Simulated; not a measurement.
# HfS2: the cell at several levels of theory

Cell and atoms of a free-standing 1T monolayer of HfS2 are relaxed in turn with PBE, r2SCAN, PBEsol, LDA and HSE06. This is a trial cell built on a prototype, not taken from a measured structure, and it needn't be the compound's ground state.

The runs shown are made with an electronic-structure code. PAW datasets, plane waves, zero pressure. The cell comes from a prototype generator: it can be a known phase or a hypothetical one. Spin polarisation is off.

## Step 1: The system as given

In-plane lattice: a = 4.079 Å, b = 4.079 Å, γ = 120.0°; thickness between the outer nuclei 3.32 Å. Around Hf lie 6 S at 2.88 Å; around S lie 3 Hf at 2.88 Å.

As a file:

```
CELL_PARAMETERS angstrom
4.07929 0.00000 0.00000
-2.03964 3.53276 0.00000
0.00000 0.00000 18.00000
ATOMIC_POSITIONS crystal
Hf 0.00000 0.00000 0.50000
S 0.33333 0.66667 0.59209
S 0.66667 0.33333 0.40791
```
Two periodic directions, a and b.

## Step 2: Relaxing with PBE

input.yaml reads:

```yaml
crystal:
  lattice:
    - [4.07928512, 0.0, 0.0]
    - [-2.03964256, 3.5327645432, 0.0]
    - [0.0, 0.0, 18.0]
  atoms:
    - { symbol: Hf, position: [0.0, 0.0, 0.5] }
    - { symbol: S, position: [0.3333333333, 0.6666666667, 0.5920871484] }
    - { symbol: S, position: [0.6666666667, 0.3333333333, 0.4079128516] }
  periodic: [true, true, false]
kpoints:
  mp_grid: { grid: [6, 6, 1] }
hamiltonian:
  xc: pbe
scf:
  occupations: { method: fermi_dirac, width: 0.02 }
relax:
  f_tol: 0.005
  cell: {}
```

Log:

```text
Warning: crystal.periodic: the lattice vector that does not repeat stood 0.000° off the slab's normal, 18.000 Å along it as the deck builds it. The run solves the slab on a vector along the normal, 30.430 Å long, with every atom where it was (on the deck's vector they left 14.68 Å outside them, and the widest stretch free of ions among them is 1.66 Å). A fractional position that the run reports is one of the run's cell, which starts as this one, and not of the deck's: it goes into a deck with that cell's vectors. The slab on that cell runs as it stands in a deck that lists each atom with its symbol and moment, types crystal.periodic and leaves out crystal.checkpoint, crystal.saddle_side, crystal.structure_sha256, crystal.space_group, crystal.setting, crystal.reduce_to_primitive, crystal.supercell, crystal.defects and each atom's wyckoff. Where those keys changed the vectors of the plane, lay the indices of each lattice_plane and lattice_line anew on these rows. Along the normal they count this vector already. An outside_sphere can name other atoms there (type this run's as sites). In the order of the run's atom list the slab is: crystal.lattice: [[4.07928512, 0.0, 0.0], [-2.03964256, 3.5327645432, 0.0], [0.0, -0.0, 30.4302746848]]; position: [0.0, 0.0, 0.2957580926634068]; position: [0.3333333333, 0.6666666667, 0.350229131402599]; position: [0.6666666666999999, 0.3333333333, 0.2412870539242146];
crystal.periodic: the lattice vector that does not repeat stood 0.000° off the slab's normal, 18.000 Å along it as the deck builds it. The run solves the slab on a vector along the normal, 30.430 Å long, with every atom where it was (on the deck's vector they left 14.68 Å outside them, and the widest stretch free of ions among them is 1.66 Å). A fractional position that the run reports is one of the run's cell, which starts as this one, and not of the deck's: it goes into a deck with that cell's vectors. The slab on that cell runs as it stands in a deck that lists each atom with its symbol and moment, types crystal.periodic and leaves out crystal.checkpoint, crystal.saddle_side, crystal.structure_sha256, crystal.space_group, crystal.setting, crystal.reduce_to_primitive, crystal.supercell, crystal.defects and each atom's wyckoff. Where those keys changed the vectors of the plane, lay the indices of each lattice_plane and lattice_line anew on these rows. Along the normal they count this vector already. An outside_sphere can name other atoms there (type this run's as sites). In the order of the run's atom list the slab is: crystal.lattice: [[4.07928512, 0.0, 0.0], [-2.03964256, 3.5327645432, 0.0], [0.0, -0.0, 30.4302746848]]; position: [0.0, 0.0, 0.2957580926634068]; position: [0.3333333333, 0.6666666667, 0.350229131402599]; position: [0.6666666666999999, 0.3333333333, 0.2412870539242146];
Engine: dft, x86_64-unknown-linux-gnu
Pseudopotentials: kind: paw
Pseudopotential: Hf, paw, valence charge 26, recommended cutoff 420 eV (normal), Hf.paw
Pseudopotential: S, paw, valence charge 6, recommended cutoff 420 eV (normal), S.paw
Functional definition: PBE
  parameter kappa = 0.804
  parameter beta = 0.06672455060314922
  exchange = pbe_x(kappa = kappa, mu = beta*pi^2/3)
  correlation = pbe_c(beta = beta)
Crystal: 3 atoms, lattice volume = 438.535 Å³
Basis set: ecut = 420 eV, 8561 PW (Γ), exchange–correlation on 60×60×432 points (8 copies of the dense FFT grid, shifted against one another)
Bands: 23, of which v1, the nominal top of the filled ones, is band 19 counted from 1 (18 counted from 0)
Symmetry: 12 space group operations
Space group: P-3m1 (ITA 164), of the structure as read, at distance tolerance 7.6e-5 Å
k-points: 7 of 36
Non-local potential: Hf, projectors of the file, l = 0: 3, l = 1: 2, l = 2: 2, l = 3: 3
Non-local potential: S, projectors of the file, l = 0: 2, l = 1: 2, l = 2: 2
PAW form: soft (Blöchl's): semilocal exchange-correlation on the pseudo side does not see the compensation charge
PAW one-centre angular grid: Hf, 590 points (default); XC on 64 Gauss nodes
PAW one-centre angular grid: S, 110 points (default); XC on 64 Gauss nodes
Initial density: superposition of atomic densities (neutral atoms: chi_scale 0, normalization atom), corrected by the library's trained network
Initial wavefunctions: pseudopotential atomic-orbital guess
Functional: x = pbe(κ = 0.804, μ = 0.2195149727645171), c = pbe(β = 0.06672455060314922)
SCF iter   1: F=—  HF=-17528.229960 eV  |F-HF|=—  |Δ(HF+E_count)|=         —  Δρ=1.12e-3  dr2=1.41e-2  ethr=1.77e-3  ⟨swp⟩=14.1  Hψ=1074  notcnv=0
preconditioner: auto → Resta (q_TF=auto, 1.815 Å⁻¹)  ε∞=1.8  [insulator: Δε(μ)=1.266 eV  Ē_g=10.969 eV  σ=0.020 eV  W_gap=1.00  n_scr=34 (ndim 8)  ℏωp=9.7 eV  f_vac=0.778  D(μ)=0.00/eV (n_scr^D=0)  ε∞_Penn≈1.8  vacuum switching on, ρ_ref=8.7e-3 e/Å³]
SCF iter   2: F=—  HF=-17528.229416 eV  |F-HF|=—  |Δ(HF+E_count)|=   5.44e-4  Δρ=9.13e-4  dr2=1.19e-2  ethr=3.70e-5  ⟨swp⟩=4.1  Hψ=404  notcnv=0
SCF iter   3: F=—  HF=-17528.227434 eV  |F-HF|=—  |Δ(HF+E_count)|=   1.98e-3  Δρ=3.55e-4  dr2=3.28e-4  ethr=3.14e-5  ⟨swp⟩=2.4  Hψ=234  notcnv=0
SCF iter   4: F=—  HF=-17528.227721 eV  |F-HF|=—  |Δ(HF+E_count)|=   2.87e-4  Δρ=4.60e-5  dr2=1.45e-5  ethr=8.64e-7  ⟨swp⟩=3.1  Hψ=343  notcnv=0
SCF iter   5: F=—  HF=-17528.227987 eV  |F-HF|=—  |Δ(HF+E_count)|=   2.66e-4  Δρ=1.45e-5  dr2=8.55e-7  ethr=3.81e-8  ⟨swp⟩=2.9  Hψ=311  notcnv=0
SCF iter   6: F=-17528.227987 eV  HF=-17528.227987 eV  |F-HF|=7.39e-8  |Δ(HF+E_count)|=   3.31e-7  Δρ=5.13e-6  dr2=8.07e-8  ethr=2.63e-10  ⟨swp⟩=7.3  Hψ=861  notcnv=0
SCF 1 converged in 6 iterations: F = -17528.227987 eV  dr2 = 8.07e-8
relax step   1: F+E_penalty+E_count = -17528.22798694 eV  Δ(F+E_penalty+E_count) = +0.000e0 eV  max|allowed force component| = 2.756e0 eV/Å  Δτ_max = 0.0000 Å  P = -11.076 N/m  Ω = 438.535 Å³  fix = [c, alpha, beta]  reactions: c -0.000 N/m  (6 SCF iters, dr2 threshold 1.00e-7 eV, accepted)
Crystal: 3 atoms, lattice volume = 427.929 Å³
Basis set: ecut = 420 eV, 8405 PW (Γ), exchange–correlation on 60×60×432 points (8 copies of the dense FFT grid, shifted against one another)
Initial density: handed on by an earlier stage of this run
Initial wavefunctions: those handed on with the density
iter 1 solved again at ethr=4.83e-4 eV; its pass at ethr=3.10e-3 eV (dr2=1.83e-1 eV) is discarded
SCF iter   1: F=—  HF=-17529.347062 eV  |F-HF|=—  |Δ(HF+E_count)|=         —  Δρ=3.78e-3  dr2=2.11e-1  ethr=4.83e-4  ⟨swp⟩=2.0  Hψ=1253  notcnv=0
eigensolver tolerance schedule calibrated: the retry pair's looser diagonalisation under-reported the residual by θ = 0.13 (0.16/decade); ethr = c·dr2/N_el runs at the constant in force after the calibration composes with the one it found (an armed cap, an earlier calibration), c = 3.9e-2
preconditioner: auto → Resta (q_TF=auto, 1.822 Å⁻¹)  ε∞=1.8  [insulator: Δε(μ)=1.580 eV  Ē_g=11.203 eV  σ=0.020 eV  W_gap=1.00  n_scr=34 (ndim 8)  ℏωp=9.8 eV  f_vac=0.789  D(μ)=0.00/eV (n_scr^D=0)  ε∞_Penn≈1.8  vacuum switching on, ρ_ref=9.1e-3 e/Å³]
SCF iter   2: F=—  HF=-17529.311415 eV  |F-HF|=—  |Δ(HF+E_count)|=   3.56e-2  Δρ=2.37e-3  dr2=5.43e-2  ethr=2.16e-4  ⟨swp⟩=4.3  Hψ=354  notcnv=0
SCF iter   3: F=—  HF=-17529.300029 eV  |F-HF|=—  |Δ(HF+E_count)|=   1.14e-2  Δρ=9.79e-4  dr2=4.97e-3  ethr=5.56e-5  ⟨swp⟩=4.1  Hψ=409  notcnv=0
SCF iter   4: F=—  HF=-17529.299277 eV  |F-HF|=—  |Δ(HF+E_count)|=   7.52e-4  Δρ=3.37e-4  dr2=4.18e-4  ethr=5.09e-6  ⟨swp⟩=2.7  Hψ=360  notcnv=0
SCF iter   5: F=—  HF=-17529.299570 eV  |F-HF|=—  |Δ(HF+E_count)|=   2.93e-4  Δρ=1.03e-4  dr2=3.43e-5  ethr=4.28e-7  ⟨swp⟩=2.9  Hψ=364  notcnv=0
SCF iter   6: F=—  HF=-17529.299528 eV  |F-HF|=—  |Δ(HF+E_count)|=   4.23e-5  Δρ=2.73e-5  dr2=2.87e-6  ethr=3.51e-8  ⟨swp⟩=2.9  Hψ=364  notcnv=0
SCF iter   7: F=-17529.299530 eV  HF=-17529.299529 eV  |F-HF|=7.63e-8  |Δ(HF+E_count)|=   1.64e-6  Δρ=4.55e-6  dr2=1.01e-7  ethr=3.07e-10  ⟨swp⟩=4.9  Hψ=931  notcnv=0
SCF 2 converged in 7 iterations: F = -17529.299530 eV  dr2 = 1.01e-7
relax step   2: F+E_penalty+E_count = -17529.29952954 eV  Δ(F+E_penalty+E_count) = -1.072e0 eV  max|allowed force component| = 1.505e0 eV/Å  Δτ_max = 0.1953 Å  P = -9.428 N/m  Ω = 427.929 Å³  energy of the carried Pulay correction = +1.624e-4 eV  fix = [c, alpha, beta]  reactions: c -0.000 N/m  (7 SCF iters, dr2 threshold 3.00e-7 eV, accepted)
Crystal: 3 atoms, lattice volume = 386.782 Å³
Basis set: ecut = 420 eV, 7541 PW (Γ), exchange–correlation on 60×60×432 points (8 copies of the dense FFT grid, shifted against one another)
iter 1 solved again at ethr=1.06e-3 eV; its pass at ethr=3.10e-3 eV (dr2=4.02e-1 eV) is discarded
SCF iter   1: F=—  HF=-17530.095411 eV  |F-HF|=—  |Δ(HF+E_count)|=         —  Δρ=5.12e-3  dr2=4.06e-1  ethr=1.06e-3  ⟨swp⟩=2.0  Hψ=1375  notcnv=0
preconditioner: auto → none  [insulator: Δε(μ)=1.785 eV  Ē_g=11.609 eV  σ=0.020 eV  W_gap=1.00  n_scr=16 (ndim 8)  ℏωp=10.3 eV  f_vac=0.796  D(μ)=0.00/eV (n_scr^D=0)  ε∞_Penn≈1.8]
SCF iter   2: F=—  HF=-17530.058006 eV  |F-HF|=—  |Δ(HF+E_count)|=   3.74e-2  Δρ=4.38e-3  dr2=2.63e-1  ethr=1.06e-3  ⟨swp⟩=4.7  Hψ=381  notcnv=0
SCF iter   3: F=—  HF=-17529.992770 eV  |F-HF|=—  |Δ(HF+E_count)|=   6.52e-2  Δρ=9.66e-4  dr2=2.76e-3  ethr=6.91e-4  ⟨swp⟩=3.9  Hψ=352  notcnv=0
SCF iter   4: F=—  HF=-17529.992455 eV  |F-HF|=—  |Δ(HF+E_count)|=   3.15e-4  Δρ=3.77e-4  dr2=3.13e-4  ethr=7.26e-6  ⟨swp⟩=3.4  Hψ=412  notcnv=0
SCF iter   5: F=—  HF=-17529.992604 eV  |F-HF|=—  |Δ(HF+E_count)|=   1.48e-4  Δρ=8.20e-5  dr2=1.36e-5  ethr=8.23e-7  ⟨swp⟩=2.7  Hψ=279  notcnv=0
SCF iter   6: F=—  HF=-17529.992938 eV  |F-HF|=—  |Δ(HF+E_count)|=   3.35e-4  Δρ=1.09e-5  dr2=6.76e-7  ethr=3.58e-8  ⟨swp⟩=3.1  Hψ=342  notcnv=0
SCF iter   7: F=-17529.992938 eV  HF=-17529.992938 eV  |F-HF|=3.20e-8  |Δ(HF+E_count)|=   1.21e-7  Δρ=3.36e-6  dr2=4.86e-8  ethr=7.89e-10  ⟨swp⟩=7.0  Hψ=890  notcnv=0
SCF 3 converged in 7 iterations: F = -17529.992938 eV  dr2 = 4.86e-8
relax step   3: F+E_penalty+E_count = -17529.99293805 eV  Δ(F+E_penalty+E_count) = -6.934e-1 eV  max|allowed force component| = 7.778e-1 eV/Å  Δτ_max = 0.1806 Å  P = -1.674 N/m  Ω = 386.782 Å³  energy of the carried Pulay correction = +8.321e-4 eV  fix = [c, alpha, beta]  reactions: c -0.000 N/m  (7 SCF iters, dr2 threshold 3.00e-7 eV, accepted)
[... 11 lines left out ...]
relax step   4: F+E_penalty+E_count = -17530.15860923 eV  Δ(F+E_penalty+E_count) = -1.657e-1 eV  max|allowed force component| = 2.461e-1 eV/Å  Δτ_max = 0.1017 Å  P = -1.331 N/m  Ω = 368.019 Å³  energy of the carried Pulay correction = +1.160e-3 eV  fix = [c, alpha, beta]  reactions: c -0.000 N/m  (6 SCF iters, dr2 threshold 3.00e-7 eV, accepted)
[... 11 lines left out ...]
relax step   5: F+E_penalty+E_count = -17530.19198374 eV  Δ(F+E_penalty+E_count) = -3.337e-2 eV  max|allowed force component| = 5.036e-2 eV/Å  Δτ_max = 0.0783 Å  P = +0.698 N/m  Ω = 346.381 Å³  energy of the carried Pulay correction = +1.558e-3 eV  fix = [c, alpha, beta]  reactions: c +0.000 N/m  (6 SCF iters, dr2 threshold 3.00e-7 eV, accepted)
[... 11 lines left out ...]
relax step   6: F+E_penalty+E_count = -17530.19678801 eV  Δ(F+E_penalty+E_count) = -4.804e-3 eV  max|allowed force component| = 3.501e-4 eV/Å  Δτ_max = 0.0192 Å  P = -0.082 N/m  Ω = 352.774 Å³  energy of the carried Pulay correction = +1.438e-3 eV  fix = [c, alpha, beta]  reactions: c -0.000 N/m  (6 SCF iters, dr2 threshold 3.00e-7 eV, accepted)
[... 10 lines left out ...]
relax step   7: F+E_penalty+E_count = -17530.19683944 eV  Δ(F+E_penalty+E_count) = -5.143e-5 eV  max|allowed force component| = 1.100e-2 eV/Å  Δτ_max = 0.0006 Å  P = +0.034 N/m  Ω = 352.110 Å³  energy of the carried Pulay correction = +1.451e-3 eV  fix = [c, alpha, beta]  reactions: c +0.000 N/m  (5 SCF iters, dr2 threshold 9.43e-9 eV, accepted)
[... 8 lines left out ...]
relax step   8: F+E_penalty+E_count = -17530.19684926 eV  Δ(F+E_penalty+E_count) = -9.826e-6 eV  max|allowed force component| = 1.722e-4 eV/Å  Δτ_max = 0.0008 Å  P = +0.001 N/m  Ω = 352.170 Å³  energy of the carried Pulay correction = +1.450e-3 eV  fix = [c, alpha, beta]  reactions: c +0.000 N/m  (4 SCF iters, dr2 threshold 7.56e-9 eV, accepted)
Basis set: ecut = 420 eV, 6785 PW (Γ), exchange–correlation on 50×50×432 points (8 copies of the dense FFT grid, shifted against one another)
Initial wavefunctions: pseudopotential atomic-orbital guess (no wavefunctions were taken with the density)
iter 1 solved again at ethr=7.34e-8 eV; its pass at ethr=3.10e-3 eV (dr2=2.79e-5 eV) is discarded
SCF iter   1: F=—  HF=-17530.195296 eV  |F-HF|=—  |Δ(HF+E_count)|=         —  Δρ=5.55e-5  dr2=1.26e-6  ethr=7.34e-8  ⟨swp⟩=6.3  Hψ=2071  notcnv=0
SCF iter   2: F=—  HF=-17530.195479 eV  |F-HF|=—  |Δ(HF+E_count)|=   1.83e-4  Δρ=4.26e-5  dr2=3.30e-6  ethr=3.31e-9  ⟨swp⟩=3.4  Hψ=435  notcnv=0
SCF iter   3: F=—  HF=-17530.195479 eV  |F-HF|=—  |Δ(HF+E_count)|=   2.70e-7  Δρ=1.93e-5  dr2=4.82e-7  ethr=3.31e-9  ⟨swp⟩=3.1  Hψ=358  notcnv=0
SCF iter   4: F=—  HF=-17530.195479 eV  |F-HF|=—  |Δ(HF+E_count)|=   2.81e-7  Δρ=8.72e-6  dr2=1.78e-7  ethr=1.27e-9  ⟨swp⟩=3.1  Hψ=312  notcnv=0
SCF iter   5: F=—  HF=-17530.195479 eV  |F-HF|=—  |Δ(HF+E_count)|=   3.97e-8  Δρ=2.59e-6  dr2=5.34e-9  ethr=4.70e-10  ⟨swp⟩=3.3  Hψ=337  notcnv=0
SCF iter   6: F=—  HF=-17530.195479 eV  |F-HF|=—  |Δ(HF+E_count)|=  3.49e-10  Δρ=5.53e-7  dr2=2.32e-10  ethr=1.41e-11  ⟨swp⟩=3.0  Hψ=347  notcnv=0
SCF iter   7: F=-17530.195479 eV  HF=-17530.195479 eV  |F-HF|=4.00e-11  |Δ(HF+E_count)|=  7.53e-10  Δρ=7.52e-8  dr2=4.55e-12  ethr=1.00e-12  ⟨swp⟩=9.6  Hψ=1422  notcnv=0
SCF 9 converged in 7 iterations: F = -17530.195479 eV  dr2 = 4.55e-12
relax step   9: F+E_penalty+E_count = -17530.19547907 eV  Δ(F+E_penalty+E_count) = +1.370e-3 eV  max|allowed force component| = 6.791e-4 eV/Å  Δτ_max = 0.0000 Å  P = -0.002 N/m  Ω = 352.170 Å³  fix = [c, alpha, beta]  reactions: c -0.000 N/m  stress off target by 2.45e-3 N/m on what of the cell is left free  SCF on the basis re-selected at this cell (its energy is not comparable with the rows above)  (7 SCF iters)
basis re-selected at this cell: Δ(F+E_penalty+E_count) = +1.370e-3 eV, ΔP = -0.003 N/m vs the last step (what re-selecting the basis moved, of the pressure what is left beyond the Pulay correction that the steps carried, after the strain that the cell walked since its last selection, with what the two solves' SCF thresholds leave and, on support functions, any second-order correction that the steps lacked; it is no measure of the basis error at this ecutwfc). The dense FFT grid was sized anew with the basis: this SCF ran on 25×25×216 points, the steps before it on 30×30×216, so part of this shift can come from that change (see relax.cell in the input reference). This SCF's stress stands 2.45e-3 N/m from its target on what of the cell is left free (relax.cell.stress_2d_tol is 5.00e-2 N/m) and its largest allowed force component is 6.79e-4 eV/Å (relax.f_tol is 5.00e-3 eV/Å): within both
SCF converged after 7 iterations
Free energy (F): -17530.195479 eV
Harris-Foulkes:  -17530.195479 eV  (|F-HF|=4.00e-11)
Internal energy: -17530.195479 eV  (E = F + TS)
E sigma→0 (E₀):  -17530.195479 eV
Fermi energy:    -5.755997 eV
--- Per-component energies (eV) ---
  E_band       = -791.768000
  E_kinetic    = 632.982734
  E_local      = -79918.039571  (includes V_loc(G=0)·N_el)
  E_nonlocal   = -1187.026969
  E_hartree    = 39352.331457
  E_xc         = -493.539713
  E_vxc        = -440.009173  (∫ρ·V_xc dr)
  E_paw        = -8127.173499  (= ΣΔE_a)
  E_vpaw       = 1415.661886  (= ΣTr[D̂ρ^β])
  E_aug_tail   = 0.000002  (compensation charges beyond the density's cutoff)
  E_ewald      = 32210.270079
  E_smearing   = -0.000000  (= −TS)
  E_closure    = 0.000000  (closes the sum)
  Σ components = -17530.195479   (vs F -17530.195479, Δ=0.00e0)
--- Forces (eV/Å), atoms counted from 1 ---
  atom   1  Hf     0.00000000     0.00000000     0.00000000
  atom   2  S      0.00000000    -0.00000000     0.00067913
  atom   3  S      0.00000000     0.00000000    -0.00067913
  max |Σ_I F_I| component: 2.10e-30 eV/Å
--- 2D stress c σ (N/m, compression-positive) ---
       -0.002454      -0.000000      -0.000000
       -0.000000      -0.002454       0.000000
       -0.000000       0.000000      -0.000000
  P = ½ c Tr σ = -0.0025 N/m
--- Band table (eV; the first three rows and the last of 7) ---
  k-point 0: bands = ["-68.3685", "-37.0419", "-36.9322", "-36.9322", "-19.1709", "-18.4818", "-18.3301", "-18.3087", "-18.3087", "-18.3033", "-18.3033", "-18.2886", "-17.6134", "-10.3872", "-9.0139", "-9.0139", "-7.2258", "-6.4101", "-6.4101", "-4.3423", "-4.3423", "-3.5882", "-1.0946"]
  k-point 1: bands = ["-68.3671", "-37.0332", "-36.9774", "-36.9424", "-18.8972", "-18.4557", "-18.3277", "-18.3067", "-18.3058", "-18.3038", "-18.2939", "-18.2834", "-17.6587", "-10.0716", "-9.4732", "-8.8677", "-7.8829", "-6.9799", "-6.8448", "-4.4570", "-3.5879", "-3.0734", "-1.5258"]
  k-point 2: bands = ["-68.3642", "-37.0668", "-37.0154", "-36.9628", "-18.4826", "-18.3830", "-18.3228", "-18.3120", "-18.3080", "-18.3020", "-18.2986", "-18.1026", "-17.6874", "-10.3543", "-9.5616", "-8.8477", "-8.7333", "-7.4423", "-7.2300", "-4.9239", "-2.7060", "-2.4549", "-0.7298"]
  k-point 6: bands = ["-68.3620", "-37.0556", "-37.0556", "-37.0027", "-18.3806", "-18.3806", "-18.3198", "-18.3128", "-18.3108", "-18.3108", "-18.2926", "-17.6673", "-17.6673", "-10.0907", "-9.7724", "-9.7724", "-8.2092", "-8.2092", "-8.1413", "-3.6405", "-2.7850", "-2.7850", "-0.5117"]
--- Relaxed structure (8 steps of the walk, 8 accepted, 1 SCFs on fresh bases) ---
  F+E_penalty+E_count = -17530.19547907 eV   max|allowed force component| = 6.791e-4 eV/Å   (the final SCF, on the basis selected at the relaxed cell)
  cell:  # Å, volume = 352.1703 Å³
    - [3.655595408714576, 1.1030242525927185e-33, -7.613401163657007e-81]
    - [-1.827797704357288, 3.165838489904581, 4.359085222456639e-81]
    - [-5.679374740436233e-80, 4.758091330579636e-81, 30.4302746848]
  atoms:
    - { symbol: Hf, position: [-6.967930044066139e-35, 5.035179316667494e-35, 0.2957580926634068] }
    - { symbol: S, position: [0.33333333333333326, 0.6666666666666666, 0.34320662888525105] }
    - { symbol: S, position: [0.6666666666666666, 0.3333333333333333, 0.2483095564415625] }
```

Run time: 39 s. Hardware: 1 × GPU with 2 threads of an x86-64 CPU, shared host; peak host memory 1.2 GiB.

Step by step:

```csv
step,energy change (meV/atom),largest force (eV/Å)
1,0.0,2.7560
2,-357.2,1.5054
3,-588.3,0.7778
4,-643.5,0.2461
5,-654.7,0.0504
6,-656.3,0.0004
7,-656.3,0.0110
8,-656.3,0.0002
9,-655.8,0.0007
```

The table lists every geometry solved, with passes on a fresh basis, whose energies don't compare exactly with the rows above.

```
                       before  after    change
                a (Å)   4.079  3.656  -10.39 %
       area (Å²/atom)   4.804  3.858  -19.69 %
shortest distance (Å)   2.880  2.557  -11.21 %
        thickness (Å)   3.315  2.888  -0.427 Å
```

## Step 3: Relaxation with r2SCAN

Start: the result of step 2.

input.yaml reads:

```yaml
crystal:
  lattice:
    - [3.6555954087, 0.0, 0.0]
    - [-1.8277977044, 3.1658384899, 0.0]
    - [0.0, 0.0, 30.4302746848]
  atoms:
    - { symbol: Hf, position: [0.0, 0.0, 0.2957580927] }
    - { symbol: S, position: [0.3333333333, 0.6666666667, 0.3432066289] }
    - { symbol: S, position: [0.6666666667, 0.3333333333, 0.2483095564] }
  periodic: [true, true, false]
kpoints:
  mp_grid: { grid: [12, 12, 1] }
hamiltonian:
  xc: r2scan
scf:
  occupations: { method: fermi_dirac, width: 0.02 }
relax:
  f_tol: 0.005
  cell: {}
```

Log, cut to the lines that bear on the results:

```text
[...]
[... 1 set-up line as earlier in the session ...]
Pseudopotential: Hf, paw, valence charge 26, recommended cutoff 500 eV (meta_gga), Hf.paw
Pseudopotential: S, paw, valence charge 6, recommended cutoff 500 eV (meta_gga), S.paw
Functional definition: r2SCAN
[...]
Crystal: 3 atoms, lattice volume = 352.170 Å³
Basis set: ecut = 500 eV, 9027 PW (Γ), exchange–correlation on 108×108×900 points (64 copies of the dense FFT grid, shifted against one another)
[...]
  cell:  # Å, volume = 350.8962 Å³
    - [3.648976471592067, 2.8815143016130686e-11, 1.3230915014197703e-129]
    - [-1.8244882358209884, 3.1601063221960284, 5.773234411646297e-129]
    - [1.10138112449948e-128, 6.18515848177428e-128, 30.4302746848]
  atoms:
    - { symbol: Hf, position: [-6.17921859814288e-35, -2.8093825719589035e-35, 0.2957580926666667] }
    - { symbol: S, position: [0.3333333333333333, 0.6666666666666667, 0.34280108366234974] }
    - { symbol: S, position: [0.6666666666666667, 0.3333333333333334, 0.24871510167098362] }
```

It took 19 s on 1 × GPU with 2 threads of an x86-64 CPU, shared host; peak host memory 1.3 GiB.

The path of the relaxation:

```csv
step,energy change (meV/atom),largest force (eV/Å)
1,0.0,0.1877
2,0.7,0.2508
3,-1.0,0.0018
4,-1.1,0.0009
5,-1.0,0.0009
```

The table lists every geometry solved, with passes on a fresh basis, whose energies don't compare exactly with the rows above.

|  | before | after | change |
| --- | --- | --- | --- |
| a (Å) | 3.656 | 3.649 | -0.18 % |
| area (Å²/atom) | 3.858 | 3.844 | -0.36 % |
| shortest distance (Å) | 2.557 | 2.547 | -0.40 % |
| thickness (Å) | 2.888 | 2.863 | -0.025 Å |

[end of part 1 of 2]
